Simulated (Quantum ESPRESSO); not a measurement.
ZnHgO2:

```
Zn Hg O
1.0
     4.00922    0.00000    0.00000
     0.00000    4.00922    0.00000
     0.00000    0.00000    3.30459
Zn Hg O
1 1 2
Direct
  0.00000 0.00000 0.00000
  0.50000 0.50000 0.50000
  0.50000 0.00000 0.00000
  0.00000 0.50000 0.00000
```

The cell was built by a generator and needn't be a form met in nature.

- Program: Quantum ESPRESSO 7.5
- Task: Wannier functions
- Functional: PBE
- Potentials or basis: GBRV 1.5 PBE
- Cutoff: 762 eV
- Density cutoff: 6095 eV
- k mesh: 5 × 5 × 6
- Occupations: fermi-dirac, width 0.05 eV
- Spin: no spin polarisation
- Mixing beta: 0.5
- Most SCF iterations: 120
- SCF threshold: 8e-10 Ry
- k mesh for the Wannier functions: 4 × 4 × 5

Start: SCDM with an erfc weight, μ = 3.0 eV over the reference level, σ = 1.0 eV, one function for each orbital of the shells Zn spd, Hg spd, O sp; the lowest 4 bands are left out. The reference level is the Fermi level, or the middle of the gap.

Task: With SCDM with an erfc weight, how many functions result, how localised are they, and how well do they interpolate the bands?

Result: 26 functions with spreads from 0.38 to 6.36 Å², 35.7 Å² in all; they miss the direct bands by 26 meV (root mean square).

Wannier functions:
| function | nearest atom | distance (Å) | spread (Å²) | on-site energy from the reference level (eV) |
| --- | --- | --- | --- | --- |
| 1 | 4 O | 0.32 | 0.47 | -6.22 |
| 2 | 3 O | 0.32 | 0.47 | -6.18 |
| 3 | 3 O | 0.32 | 0.45 | -5.82 |
| 4 | 4 O | 0.32 | 0.46 | -5.82 |
| 5 | 1 Zn | 0.18 | 0.66 | -3.94 |
| 6 | 1 Zn | 0.03 | 0.41 | -5.21 |
| 7 | 4 O | 0.29 | 0.50 | -4.62 |
| 8 | 3 O | 0.29 | 0.50 | -4.66 |
| 9 | 1 Zn | 0.03 | 0.38 | -5.08 |
| 10 | 1 Zn | 0.10 | 0.57 | -4.11 |
| 11 | 2 Hg | 0.35 | 1.28 | -2.38 |
| 12 | 2 Hg | 0.15 | 0.92 | -4.24 |
| 13 | 3 O | 0.25 | 0.71 | -3.64 |
| 14 | 4 O | 0.25 | 0.72 | -3.68 |
| 15 | 1 Zn | 0.47 | 1.27 | -0.52 |
| 16 | 2 Hg | 0.08 | 0.85 | -4.65 |
| 17 | 2 Hg | 0.03 | 0.80 | -4.77 |
| 18 | 2 Hg | 0.22 | 0.85 | -4.23 |
| 19 | 2 Hg | 0.64 | 1.86 | 0.88 |
| 20 | 1 Zn | 0.16 | 1.12 | -2.49 |
| 21 | 2 Hg | 0.91 | 2.32 | 3.91 |
| 22 | 2 Hg | 0.92 | 2.29 | 3.81 |
| 23 | 1 Zn | 0.78 | 1.64 | 3.97 |
| 24 | 1 Zn | 0.48 | 6.36 | 10.46 |
| 25 | 1 Zn | 0.77 | 4.94 | 8.95 |
| 26 | 2 Hg | 0.45 | 2.87 | 7.26 |

Parts of the spread (Å²): invariant 23.68, diagonal 0.639, off-diagonal 11.33, total 35.66. Against the direct bands the interpolation misses by 26 meV (root mean square) and 277 meV at most, for states up to 1 eV over the reference level.

Caveat: the k mesh is coarse; spin-orbit coupling is left out, which moves the levels of the heavy elements.

Timing: the Quantum ESPRESSO run behind this (4 atoms in its input) took 6.1 min on one thread of Arm Neoverse V2. The host was shared, so the time is rough.
